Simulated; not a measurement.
Level of theory: DFT PBE, scalar-relativistic, plane waves, PAW. All cells share a 420 eV cutoff and Γ-centred k meshes spaced about 0.3 Å⁻¹ or finer (0.25 for metals, 2π included). No spin polarisation in the final relaxations.

All energies are static (0 K, no zero-point motion). All come from trial cells, and lower structures may exist.

Task: These unrelaxed guesses for Si4Mo3 are each relaxed within their symmetry. Order them by the energy at which they end, lowest first.
A.

Space group I4/mmm (No. 139). a = 3.200 Å, b = 3.200 Å, c = 21.300 Å, α = 90.00°, β = 90.00°, γ = 90.00°
| atom | site | symmetry | x | y | z |
| --- | --- | --- | --- | --- | --- |
| Si | 4e | 4mm | 0.0000 | 0.0000 | 0.4286 |
| Si | 4e | 4mm | 0.5000 | 0.5000 | 0.3571 |
| Mo | 2a | 4/mmm | 0.0000 | 0.0000 | 0.0000 |
| Mo | 4e | 4mm | 0.0000 | 0.0000 | 0.2857 |

B.

Space group P-3m1 (No. 164). a = 4.274 Å, b = 4.274 Å, c = 7.951 Å, α = 90.00°, β = 90.00°, γ = 120.00°
| atom | site | symmetry | x | y | z |
| --- | --- | --- | --- | --- | --- |
| Si | 2c | 3m. | 0.0000 | 0.0000 | 0.7413 |
| Si | 2d | 3m. | 0.3333 | 0.6667 | 0.1270 |
| Mo | 3f | .2/m. | 0.5000 | 0.0000 | 0.5000 |

C.

Space group I-43d (No. 220). a = 7.590 Å, b = 7.590 Å, c = 7.590 Å, α = 90.00°, β = 90.00°, γ = 90.00°
| atom | site | symmetry | x | y | z |
| --- | --- | --- | --- | --- | --- |
| Si | 16c | .3. | 0.9170 | 0.4170 | 0.0830 |
| Mo | 12a | -4.. | 0.2500 | 0.3750 | 0.0000 |

Result: A (ends in I4/mmm, 0 meV/atom), C (ends in I-43d, 0.47 eV/atom), B (ends in P6/mmm, 0.53 eV/atom).

With atoms moved at random, I4/mmm came back. Without a clear test, and held by symmetry: I-43d and P6/mmm. Some types were kept out of the candidates beforehand, so the set may lack a known form.

Time and hardware: 6 of the runs behind this (PBE cell relaxation; inputs of 7 to 14 atoms) needed 19 s to 3 min of wall time each (median 37 s), on one thread of Intel Xeon 6975P-C (Granite Rapids). Launch command: `dft run input.yaml --threads 1 --pin off --max-ram 2560MiB --backend cpu --events-out ev --progress --plain --runs-dir out`. The hosts were shared, so the times are rough. The program was a development build.
